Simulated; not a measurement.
Steps from a short run of molecular dynamics on a 2×2×1 supercell (16 atoms) of MgZnTe₂ (ordering on wurtzite), relaxed with r2SCAN; forces from PBE, 3×3×2 mesh, Fermi-Dirac smearing of 0.020 eV, a Langevin thermostat at fixed volume, set at 200 K. Classical nuclei, no spin polarisation; a few dozen steps show the first response, not equilibrium. The structure comes from a prototype and may be hypothetical.

Cell vectors in Å:
```
 8.8646  0.0000  0.0000
-4.4323  7.6769  0.0000
 0.0000  0.0000  7.3300
```

**Question.** At 8 fs the positions in Å are
```
Mg   0.023   2.573   0.019
Zn   2.201   1.274   3.677
Te   0.013   2.553   2.817
Te   2.197   1.266   6.310
Mg  -2.196   6.398   0.002
Zn   0.004   5.121   3.664
Te  -2.217   6.402   2.825
Te  -0.002   5.123   6.322
Mg   4.429   2.562   0.010
Zn   6.646   1.287   3.656
Te   4.431   2.541   2.834
Te   6.657   1.292   6.336
Mg   2.234   6.429   0.012
Zn   4.421   5.119   3.670
Te   2.213   6.391   2.838
Te   4.429   5.123   6.304
```
What are the forces, and how far does the free energy (smearing included) lie above that of step 0, with the atoms on their sites?

**Answer.** 1.1 meV an atom; forces in eV/Å:
```
Mg  -0.082  -0.014  -0.013
Zn   0.065  -0.015  -0.069
Te  -0.082   0.061  -0.008
Te   0.134   0.083   0.145
Mg  -0.128  -0.042   0.083
Zn  -0.052  -0.034   0.010
Te  -0.019  -0.065  -0.112
Te   0.157   0.019   0.042
Mg  -0.057  -0.015   0.015
Zn   0.046  -0.036   0.089
Te  -0.047   0.095  -0.123
Te   0.014   0.085  -0.064
Mg  -0.072  -0.127   0.041
Zn   0.065  -0.048  -0.083
Te   0.018   0.060  -0.159
Te   0.040  -0.008   0.205
```

**Question.** At 14 fs the positions in Å are
```
Mg   0.045   2.582   0.024
Zn   2.189   1.264   3.682
Te   0.024   2.549   2.814
Te   2.183   1.255   6.300
Mg  -2.177   6.396   0.001
Zn   0.007   5.129   3.661
Te  -2.215   6.406   2.826
Te  -0.006   5.127   6.316
Mg   4.416   2.559   0.013
Zn   6.645   1.296   3.642
Te   4.428   2.530   2.842
Te   6.659   1.305   6.343
Mg   2.255   6.449   0.013
Zn   4.408   5.119   3.672
Te   2.211   6.387   2.850
Te   4.433   5.126   6.291
```
What are the forces, and how far does the free energy (smearing included) lie above that of step 0, with the atoms on their sites?

**Answer.** 3.2 meV an atom; forces in eV/Å:
```
Mg  -0.177  -0.008  -0.036
Zn   0.112   0.001  -0.111
Te  -0.131   0.114   0.010
Te   0.212   0.101   0.211
Mg  -0.232  -0.047   0.109
Zn  -0.093  -0.080   0.020
Te  -0.054  -0.131  -0.142
Te   0.310   0.020   0.071
Mg  -0.044   0.003  -0.008
Zn   0.077  -0.073   0.169
Te  -0.087   0.152  -0.165
Te   0.025   0.130  -0.113
Mg  -0.150  -0.194   0.040
Zn   0.127  -0.075  -0.134
Te   0.039   0.124  -0.253
Te   0.065  -0.038   0.332
```

The PBE dynamics run behind this (16 atoms in its input) was stopped at its time limit after 7.6 min of wall time on 4 threads of Arm Neoverse N1. The command was `dft run input.yaml --threads 4 --pin off --max-ram 3686MiB --backend cpu --events-out ev --progress --plain --runs-dir out`. The host was shared with other jobs. The program was a development build.
